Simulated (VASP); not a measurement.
# Face-centred cubic elements: generalised stacking fault

PBE, constrained relaxations along a path, VASP 6.6.1. Path: generalised stacking fault, a/6<112> on {111}; Layers in the cell: 9.

| System | Unstable fault energy (mJ/m²) | Energy at the end of the slip (mJ/m²) |
|---|---|---|
| Al | 164 | 107 |
| Ni | 323 | 164 |
| Cu | 170 | 44 |
| Sr | 33 | 2 |
| Rh | 516 | 229 |
| Pd | 251 | 164 |

Limits: the faults repeat once a cell, and the in-plane lattice is that of the given cell.

## Input for Rh

INCAR:
```
PREC = Normal
ENCUT = 300
EDIFF = 1E-6
ISMEAR = 1
SIGMA = 0.2
LREAL = F
LASPH = T
NELM = 100
ALGO = Normal
LWAVE = F
LCHARG = F
IBRION = 2
NSW = 100
ISIF = 2
EDIFFG = -0.02
POTIM = 0.5
ISYM = 2
KPAR = 8
```

KPOINTS:
```
k-points
0
Gamma
  19 19 3
```

POSCAR.step1:
```
Rh
1.0
    2.6839652093      0.0000000000      0.0000000000
    1.3419826047      2.3243820542      0.0000000000
    0.0000000000      0.0000000000     19.7230357509
Rh
9
Selective dynamics
Direct
    0.3333333333      0.3333333333      0.0000000000  F F T
   -0.3333333333      0.6666666667      0.1111111111  F F T
    0.0000000000      0.0000000000      0.2222222222  F F T
    0.3333333333      0.3333333333      0.3333333333  F F T
   -0.3333333333      0.6666666667      0.4444444444  F F T
    0.0000000000      0.0000000000      0.5555555556  F F T
    0.3333333333      0.3333333333      0.6666666667  F F T
   -0.3333333333      0.6666666667      0.7777777778  F F T
    0.0000000000      0.0000000000      0.8888888889  F F T
```

POSCAR.step2:
```
Rh
1.0
    2.6839652093      0.0000000000      0.0000000000
    1.3419826047      2.3243820542      0.0000000000
    0.2683965209      0.1549588036     19.7230357509
Rh
9
Selective dynamics
Direct
    0.3333333333      0.3333333333      0.0000000000  F F T
   -0.3407407407      0.6592592593      0.1111111111  F F T
   -0.0148148148     -0.0148148148      0.2222222222  F F T
    0.3111111111      0.3111111111      0.3333333333  F F T
   -0.3629629630      0.6370370370      0.4444444444  F F T
   -0.0370370370     -0.0370370370      0.5555555556  F F T
    0.2888888889      0.2888888889      0.6666666667  F F T
   -0.3851851852      0.6148148148      0.7777777778  F F T
   -0.0592592593     -0.0592592593      0.8888888889  F F T
```

POSCAR.step3:
```
Rh
1.0
    2.6839652093      0.0000000000      0.0000000000
    1.3419826047      2.3243820542      0.0000000000
    0.5367930419      0.3099176072     19.7230357509
Rh
9
Selective dynamics
Direct
    0.3333333333      0.3333333333      0.0000000000  F F T
   -0.3481481481      0.6518518519      0.1111111111  F F T
   -0.0296296296     -0.0296296296      0.2222222222  F F T
    0.2888888889      0.2888888889      0.3333333333  F F T
   -0.3925925926      0.6074074074      0.4444444444  F F T
   -0.0740740741     -0.0740740741      0.5555555556  F F T
    0.2444444444      0.2444444444      0.6666666667  F F T
   -0.4370370370      0.5629629630      0.7777777778  F F T
   -0.1185185185     -0.1185185185      0.8888888889  F F T
```

POSCAR.step4:
```
Rh
1.0
    2.6839652093      0.0000000000      0.0000000000
    1.3419826047      2.3243820542      0.0000000000
    0.6709913023      0.3873970090     19.7230357509
Rh
9
Selective dynamics
Direct
    0.3333333333      0.3333333333      0.0000000000  F F T
   -0.3518518519      0.6481481481      0.1111111111  F F T
   -0.0370370370     -0.0370370370      0.2222222222  F F T
    0.2777777778      0.2777777778      0.3333333333  F F T
   -0.4074074074      0.5925925926      0.4444444444  F F T
   -0.0925925926     -0.0925925926      0.5555555556  F F T
    0.2222222222      0.2222222222      0.6666666667  F F T
   -0.4629629630      0.5370370370      0.7777777778  F F T
   -0.1481481481     -0.1481481481      0.8888888889  F F T
```

POSCAR.step5:
```
Rh
1.0
    2.6839652093      0.0000000000      0.0000000000
    1.3419826047      2.3243820542      0.0000000000
    0.8051895628      0.4648764108     19.7230357509
Rh
9
Selective dynamics
Direct
    0.3333333333      0.3333333333      0.0000000000  F F T
   -0.3555555556      0.6444444444      0.1111111111  F F T
   -0.0444444444     -0.0444444444      0.2222222222  F F T
    0.2666666667      0.2666666667      0.3333333333  F F T
   -0.4222222222      0.5777777778      0.4444444444  F F T
   -0.1111111111     -0.1111111111      0.5555555556  F F T
    0.2000000000      0.2000000000      0.6666666667  F F T
   -0.4888888889      0.5111111111      0.7777777778  F F T
   -0.1777777778     -0.1777777778      0.8888888889  F F T
```

POSCAR.step6:
```
Rh
1.0
    2.6839652093      0.0000000000      0.0000000000
    1.3419826047      2.3243820542      0.0000000000
    1.0735860837      0.6198352144     19.7230357509
Rh
9
Selective dynamics
Direct
    0.3333333333      0.3333333333      0.0000000000  F F T
   -0.3629629630      0.6370370370      0.1111111111  F F T
   -0.0592592593     -0.0592592593      0.2222222222  F F T
    0.2444444444      0.2444444444      0.3333333333  F F T
   -0.4518518519      0.5481481481      0.4444444444  F F T
   -0.1481481481     -0.1481481481      0.5555555556  F F T
    0.1555555556      0.1555555556      0.6666666667  F F T
   -0.5407407407      0.4592592593      0.7777777778  F F T
   -0.2370370370     -0.2370370370      0.8888888889  F F T
```

POSCAR.step7:
```
Rh
1.0
    2.6839652093      0.0000000000      0.0000000000
    1.3419826047      2.3243820542      0.0000000000
    1.3419826047      0.7747940181     19.7230357509
Rh
9
Selective dynamics
Direct
    0.3333333333      0.3333333333      0.0000000000  F F T
   -0.3703703704      0.6296296296      0.1111111111  F F T
   -0.0740740741     -0.0740740741      0.2222222222  F F T
    0.2222222222      0.2222222222      0.3333333333  F F T
   -0.4814814815      0.5185185185      0.4444444444  F F T
   -0.1851851852     -0.1851851852      0.5555555556  F F T
    0.1111111111      0.1111111111      0.6666666667  F F T
   -0.5925925926      0.4074074074      0.7777777778  F F T
   -0.2962962963     -0.2962962963      0.8888888889  F F T
```

Commands (each step's output is kept before the next begins):
```
cat potpaw_PBE.64/Rh_pv/POTCAR > POTCAR
# POSCAR: c tilted by 0 of a/6<112> on {111}
cp POSCAR.step1 POSCAR
mpirun -np 8 vasp_std > vasp.out
# POSCAR: c tilted by 0.2 of a/6<112> on {111}
cp POSCAR.step2 POSCAR
mpirun -np 8 vasp_std > vasp.out
# POSCAR: c tilted by 0.4 of a/6<112> on {111}
cp POSCAR.step3 POSCAR
mpirun -np 8 vasp_std > vasp.out
# POSCAR: c tilted by 0.5 of a/6<112> on {111}
cp POSCAR.step4 POSCAR
mpirun -np 8 vasp_std > vasp.out
# POSCAR: c tilted by 0.6 of a/6<112> on {111}
cp POSCAR.step5 POSCAR
mpirun -np 8 vasp_std > vasp.out
# POSCAR: c tilted by 0.8 of a/6<112> on {111}
cp POSCAR.step6 POSCAR
mpirun -np 8 vasp_std > vasp.out
# POSCAR: c tilted by 1 of a/6<112> on {111}
cp POSCAR.step7 POSCAR
mpirun -np 8 vasp_std > vasp.out
```

Cost: 6 timed runs behind this (inputs of 9 atoms) took 3 to 61 min of wall time each (median 37 min), on 8 MPI ranks of various Intel Xeon processors. The hosts were shared with other jobs, which can slow a run.
